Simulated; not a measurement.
**Structures of CdGa2: which is lowest?**

Plane-wave DFT with scalar-relativistic PAW potentials, cutoff 420 eV, Γ-centred meshes chosen by cell and gap, Gaussian smearing with energies taken to zero width. Every cell was relaxed (cell and atoms) in a run of its own, within the symmetry of its start. Functional: PBE.

Relaxed structures (starts from databases or built by putting these elements on another compound's sites):
A. R3m, 3 atoms in the computed cell, a = 3.002 Å, c = 23.715 Å; sites (symmetry × multiplicity) Cd 3m × 3, Ga 3m × 3 + 3m × 3; start: built
B. I4/mmm, 3 atoms in the computed cell, a = 3.704 Å, c = 9.153 Å; sites (symmetry × multiplicity) Cd 4/mmm × 2, Ga 4mm × 4; start: built
C. Fm-3m, 3 atoms in the computed cell, a = 6.515 Å; sites (symmetry × multiplicity) Cd m-3m × 4, Ga -43m × 8; start: built
D. Fd-3m, 6 atoms in the computed cell, a = 7.991 Å; sites (symmetry × multiplicity) Cd -43m × 8, Ga .-3m × 16; start: built

**Question.** Rank them by energy. Could pressure change the order?

**Answer.**
| structure | group | E − E(lowest) (meV/atom) | V (Å³/atom) | gap on mesh (eV) |
| --- | --- | --- | --- | --- |
| A | R3m | 0.0 | 20.56 | 0.00 |
| B | I4/mmm | 31 | 20.93 | 0.00 |
| D | Fd-3m | 56 | 21.26 | 0.00 |
| C | Fm-3m | 86 | 23.04 | 0.00 |

A is lowest, 31 meV/atom under B. The lowest is also the densest of these, so pressure wouldn't bring one of the others in at first order. Other structures may lie lower than all of these, and vibrations aren't counted.

Timing: 4 timed runs behind this (PBE cell relaxation; inputs of 3 to 6 atoms) took 26 s to 30 min of wall time each, on one thread of AMD EPYC 7R43 (Zen 3), where recorded. Launch command: `dft run input.yaml --threads 1 --pin off --max-ram 2560MiB --backend cpu --events-out ev --progress --plain --runs-dir out`. Some hosts were shared, so the times are rough. The program was a development build.
